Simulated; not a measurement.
NaFeO2-type RbCmO2

Method: PBE+U (U_eff = 4 eV on Cm 5f), scalar-relativistic; collinear spin; PAW, 420 eV, 6×6×6 k-mesh, Gaussian smearing of 0.05 eV. The datasets are the program's generated set soft_2.

```
Rb Cm O
1.0
     1.82378    1.05296    6.61466
    -1.82378    1.05296    6.61466
     0.00000   -2.10592    6.61466
Rb Cm O
1 1 2
Direct
  0.50000 0.50000 0.50000
  0.00000 0.00000 0.00000
  0.27284 0.27284 0.27284
  0.72716 0.72716 0.72716
```

This is a trial structure made by placing the elements on a prototype's sites, so it needn't be the stable form.

Starting moments: Cm 7.1 μB on each such atom, all parallel.

The open shells were started in several ways at this geometry:
- carried from the relaxation
- from atoms, symmetry kept, no search for lower states
- from atoms, default search
- from atoms, wider search

Question: Do they end in different states?

Answer: No. All 4 end within 0.5 meV/atom, with a gap of 2.17 eV, spin moments Cm 6.47 μB and occupations Cm2 up: 1.00 1.00 1.00 1.00 1.00 1.00 1.00; Cm2 down: 0.00 0.01 0.01 0.01 0.03 0.03 0.04.

No spin–orbit coupling, a notable omission for heavy elements. Site moments are of spin, integrated over atomic spheres.

Run times: 5 of the runs behind this (inputs of 4 to 8 atoms) needed 4.7 s to 4 min of wall time each (median 6.6 s), on 2 threads of Arm Neoverse V2. Launch command: `dft run input.yaml --threads 2 --pin off --max-ram 3072MiB --backend cpu --events-out ev --progress --plain --runs-dir out`. The hosts were shared, and the program was a development build.
